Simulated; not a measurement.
The calculation used an electronic-structure code, DFT PBE, scalar-relativistic, plane waves, PAW. All cells share a 420 eV cutoff and Γ-centred k meshes spaced at most about 0.3 Å⁻¹ (about 0.25 or finer for metals, 2π included). No spin polarisation.

These are static total energies at zero pressure.

Question: Which of these relaxed structures of AsSe3 is the lowest in energy?
A.

```
As Se
1.0
     4.61655    0.00000    0.00000
    -2.30828    3.99805    0.00000
     0.00000    0.00000   11.39653
As Se
2 6
Direct
  0.33333 0.66667 0.25000
  0.66667 0.33333 0.75000
  0.00000 0.00000 0.25000
  0.00000 0.00000 0.75000
  0.33333 0.66667 0.49136
  0.66667 0.33333 0.99137
  0.33333 0.66667 0.00864
  0.66667 0.33333 0.50863
```

B.

```
As Se
1.0
     8.04687    0.00000    0.00000
    -4.02344    6.96880    0.00000
     0.00000    0.00000    4.46602
As Se
2 6
Cartesian
  0.0000 4.6459 2.6814
  4.0234 2.3229 1.7847
  1.8067 2.4882 0.6261
  2.2167 4.4806 3.8399
  -0.9652 6.6482 3.8399
  4.9887 0.3206 0.6261
  -1.2515 2.8088 3.8399
  5.2749 4.1600 0.6261
```

C.

```
As Se
1.0
     5.89100    0.00000    0.00000
     0.00000    3.88803    0.00000
    -1.23886    0.00000   10.87430
As Se
2 6
Direct
  0.66387 0.25000 0.62184
  0.33613 0.75000 0.37816
  0.57179 0.75000 0.78553
  0.92693 0.75000 0.91606
  0.73609 0.75000 0.44956
  0.42821 0.25000 0.21447
  0.07307 0.25000 0.08394
  0.26391 0.25000 0.55044
```

Answer: C. The next of these, B, lies 20 meV/atom higher. Forms: C P2_1/m; B P-3; A P6_3/mmc. Counting Se atoms around As (those within 1.25 times the shortest such distance or 1.15 times the sum of covalent radii; a plus sign parts nearer from farther groups): C has As 1+4; B has As 3; A has As 5. C holds Se–Se pairs (shortest 2.40 Å); B holds Se–Se pairs (shortest 2.39 Å) (bonds between like non-metal atoms; other contacts aren't counted). All come from invented guesses. The lowest form computed isn't among them: it has space group R-3m (No. 166), 25.6 Å³/atom and lies 55 meV/atom below the best shown. Even the lowest of the cells shown lies +0.05 eV/atom against the elements.

For metals, differences of a few meV/atom aren't resolved. Weakly bound directions are ill-defined at this level, which has no dispersion term (P2_1/m, P-3), and this can change margins and order among such cells. Cells relaxed within their symmetry can be saddle points. Some structure types and database cells were kept out of the candidates from the start, so a known form may be missing.
